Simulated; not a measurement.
An input:

```yaml
crystal:
  lattice:
    - [-1.6234887815, 1.6235260762, 1.2377285719]
    - [1.6235260762, -1.6234887815, 1.2377285719]
    - [3.0420535656, 3.0420535656, -1.2376602667]
  atoms:
    - { symbol: Fe, position: [1.26043e-05, 0.9999873957, 1.0], spin: 2.609 }
    - { symbol: Fe, position: [0.7499873957, 0.2500126043, 0.5], spin: 2.609 }
hamiltonian:
  xc: revpbe
  pseudopotentials:
    kind: paw
    paw:
      Fe: "pseudopotentials/Fe.paw"
basis:
  ecutwfc: 420
  fft_grid_basis: typed
kpoints:
  mp_grid: { grid: [17, 17, 8], shift: [0, 0, 0] }
magnetization:
  spin_polarized: true
scf:
  occupations: { method: fermi_dirac, width: 0.05 }
  lower_state_search: "off"
output:
  stress: true
```

and its output:

```
Engine: dft, x86_64-unknown-linux-gnu
Pseudopotentials: kind: paw
Pseudopotential: Fe, paw, valence charge 16, recommended cutoff 420 eV (normal) 
Functional definition: revPBE
  parameter kappa = 1.245
  parameter beta = 0.06672455060314922
  exchange = pbe_x(kappa = kappa, mu = beta*pi^2/3)
  correlation = pbe_c(beta = beta)
Crystal: 2 atoms, lattice volume = 24.452 Å³
Basis set: ecut = 420 eV, 481 PW (Γ)
Bands: 23, of which v1, the nominal top of the filled ones, is band 16 counted from 1 (15 counted from 0)
Symmetry: 4 space group operations
Space group: C2/c (ITA 15), of the structure as read, at distance tolerance 2.9e-5 Å
Magnetic group: BNS 15.85 (UNI 92), of the structure as read, at distance tolerance 2.9e-5 Å
k-points: 621 of 2312
Non-local potential: Fe, projectors of the file, l = 0: 3, l = 1: 2, l = 2: 3, l = 3: 1
PAW form: soft (Blöchl's): semilocal exchange-correlation on the pseudo side does not see the compensation charge
PAW frozen core: Fe, regenerated for the run's functional, and the local potential with it (the file was generated under x = pbe(κ = 0.804, μ = 0.2195149727645171), c = pbe(β = 0.06672455060314922))
PAW one-centre angular grid: Fe, 590 points (default); XC on 64 Gauss nodes
Initial density: superposition of atomic densities (chi_scale 0.1, normalization cell)
Starting moments: Σ|m| = 5.218 μB on 2 of 2 sites
Initial wavefunctions: pseudopotential atomic-orbital guess
Functional: x = revpbe(κ = 1.245, μ = 0.2195149727645171), c = pbe(β = 0.06672455060314922)
iter 1 solved again at ethr=1.04e-3 eV; its pass at ethr=3.10e-3 eV (dr2=3.31e-1 eV) is discarded
SCF iter   1: F=—  HF=-8967.236404 eV  |F-HF|=—  |Δ(HF+E_count)|=         —  Δρ=4.36e-2 (↑1.61e-2 ↓4.36e-2)  dr2=3.32e-1  dr2_m=1.08e-1  M=4.942 μB ∫|m|=4.971 μB  β_m=1.00  ethr=1.04e-3  ⟨swp⟩=1.0  Hψ=143881  notcnv=0
SCF iter   2: F=—  HF=-8967.436665 eV  |F-HF|=—  |Δ(HF+E_count)|=   2.00e-1  Δρ=2.43e-2 (↑6.45e-3 ↓2.43e-2)  dr2=8.83e-2  dr2_m=3.28e-2  M=4.956 μB ∫|m|=5.120 μB  β_m=1.00  ethr=1.04e-3  ⟨swp⟩=2.0  Hψ=47233  notcnv=0
SCF iter   3: F=—  HF=-8967.450772 eV  |F-HF|=—  |Δ(HF+E_count)|=   1.41e-2  Δρ=8.72e-3 (↑5.67e-3 ↓8.72e-3)  dr2=7.50e-3  dr2_m=7.75e-3  M=4.993 μB ∫|m|=5.209 μB  β_m=1.00  ethr=2.76e-4  ⟨swp⟩=2.0  Hψ=42026  notcnv=0  defer=91
SCF iter   4: F=—  HF=-8967.496199 eV  |F-HF|=—  |Δ(HF+E_count)|=   4.54e-2  Δρ=3.44e-3 (↑3.44e-3 ↓2.24e-3)  dr2=3.73e-4  dr2_m=1.60e-3  M=5.019 μB ∫|m|=5.254 μB  β_m=1.00  ethr=2.35e-5  ⟨swp⟩=2.9  Hψ=55688  notcnv=0  defer=163
SCF iter   5: F=—  HF=-8967.536902 eV  |F-HF|=—  |Δ(HF+E_count)|=   4.07e-2  Δρ=3.18e-3 (↑3.18e-3 ↓1.03e-3)  dr2=8.26e-4  dr2_m=8.71e-4  M=5.039 μB ∫|m|=5.285 μB  β_m=1.00  ethr=1.17e-6  ⟨swp⟩=2.0  Hψ=53546  notcnv=0  defer=216
SCF iter   6: F=—  HF=-8967.560271 eV  |F-HF|=—  |Δ(HF+E_count)|=   2.34e-2  Δρ=1.92e-3 (↑1.92e-3 ↓9.26e-4)  dr2=2.02e-4  dr2_m=4.23e-4  M=5.054 μB ∫|m|=5.306 μB  β_m=0.30  ethr=1.17e-6  ⟨swp⟩=2.0  Hψ=52069  notcnv=0  defer=216
Mixer restart at iter 6: flushing history
spin-set hold released at iteration 6 (site moments contracting): the magnetisation degrees of freedom join the quasi-Newton model from the next iteration; the mixer history was flushed
SCF iter   7: F=—  HF=-8967.575570 eV  |F-HF|=—  |Δ(HF+E_count)|=   1.53e-2  Δρ=2.12e-3 (↑2.12e-3 ↓1.60e-3)  dr2=6.07e-5  dr2_m=7.54e-4  M=5.065 μB ∫|m|=5.320 μB  β_m=0.65  ethr=6.31e-7  ⟨swp⟩=2.0  Hψ=47730  notcnv=0  defer=216
SCF iter   8: F=—  HF=-8967.592003 eV  |F-HF|=—  |Δ(HF+E_count)|=   1.64e-2  Δρ=2.54e-3 (↑2.54e-3 ↓1.27e-3)  dr2=2.71e-4  dr2_m=7.95e-4  M=5.105 μB ∫|m|=5.373 μB  β_m=0.82  ethr=1.90e-7  ⟨swp⟩=3.0  Hψ=65734  notcnv=0  defer=218
SCF iter   9: F=—  HF=-8967.592897 eV  |F-HF|=—  |Δ(HF+E_count)|=   8.93e-4  Δρ=2.32e-3 (↑2.32e-3 ↓2.22e-3)  dr2=3.21e-3  dr2_m=2.95e-6  M=5.107 μB ∫|m|=5.378 μB  β_m=0.60  ethr=1.90e-7  ⟨swp⟩=3.0  Hψ=62909  notcnv=0  defer=428  recentre
SCF iter  10: F=—  HF=-8967.592137 eV  |F-HF|=—  |Δ(HF+E_count)|=   7.59e-4  Δρ=1.65e-4 (↑1.65e-4 ↓9.12e-5)  dr2=2.76e-6  dr2_m=2.99e-6  M=5.113 μB ∫|m|=5.386 μB  β_m=0.80  ethr=1.90e-7  ⟨swp⟩=2.5  Hψ=57561  notcnv=0  defer=469
SCF iter  11: F=—  HF=-8967.592140 eV  |F-HF|=—  |Δ(HF+E_count)|=   2.27e-6  Δρ=4.26e-5 (↑4.26e-5 ↓4.01e-5)  dr2=1.72e-7  dr2_m=3.05e-7  M=5.114 μB ∫|m|=5.387 μB  β_m=0.90  ethr=8.64e-9  ⟨swp⟩=2.2  Hψ=37713  notcnv=0  defer=469
SCF iter  12: F=-8967.592140 eV  HF=-8967.592140 eV  |F-HF|=5.35e-9  |Δ(HF+E_count)|=   4.87e-7  Δρ=1.04e-5 (↑4.50e-6 ↓1.04e-5)  dr2=1.42e-8  dr2_m=7.95e-9  M=5.114 μB ∫|m|=5.387 μB  ethr=3.13e-10  ⟨swp⟩=4.0  Hψ=91415  notcnv=0
SCF 1 converged in 12 iterations: F = -8967.592140 eV  dr2 = 1.42e-8
SCF converged after 12 iterations
Magnetization: 5.1138 μB (18.5569 up, 13.4431 down)
Absolute magnetization: 5.3870 μB (∫|ρ↑−ρ↓|, with the PAW one-centre terms)
Spin contamination: 0.1013 ħ² per cell (⟨S²⟩ above its minimum at these occupations)
Per-site moments (μB) at R_I (Å): [(2.6080646915116388, 1.021126072049273), (2.6080646915116388, 1.021126072049273)]
Free energy (F): -8967.592140 eV
Harris-Foulkes:  -8967.592140 eV  (|F-HF|=5.35e-9)
Internal energy: -8967.580027 eV  (E = F + TS)
E sigma→0 (E₀):  -8967.586084 eV
Entropy (-TS):   -0.012113 eV (-6.057 meV/atom)
Fermi energy:    17.182457 eV
--- Per-component energies (eV) ---
  E_band       = -466.664143
  E_kinetic    = 696.591820
  E_local      = -4321.999199  (includes V_loc(G=0)·N_el)
  E_nonlocal   = 440.455591
  E_hartree    = 1810.295469
  E_xc         = -234.310519
  E_vxc        = -301.256355  (∫ρ·V_xc dr)
  E_paw        = -2742.060446  (= ΣΔE_a)
  E_vpaw       = -601.058160  (= ΣTr[D̂ρ^β])
  E_aug_tail   = 0.001616  (compensation charges beyond the density's cutoff)
  E_ewald      = -4616.485725
  E_core_change = -0.068632  (= ΣΔE_core)
  E_smearing   = -0.012113  (= −TS)
  E_closure    = 0.000000  (closes the sum)
  Σ components = -8967.592140   (vs F -8967.592140, Δ=0.00e0)
--- Stress (GPa, compression-positive) ---
        0.320043      -0.316805       0.004494
       -0.316805       0.320043       0.004494
        0.004497       0.004497       0.134462
  P = ⅓ Tr σ = 0.2582 GPa (2.582 kbar)
```

Timing: the revPBE equation of state behind this (2 atoms in its input) took 20 s (wall time) on 2 threads (processor not recorded). The program was a development build.
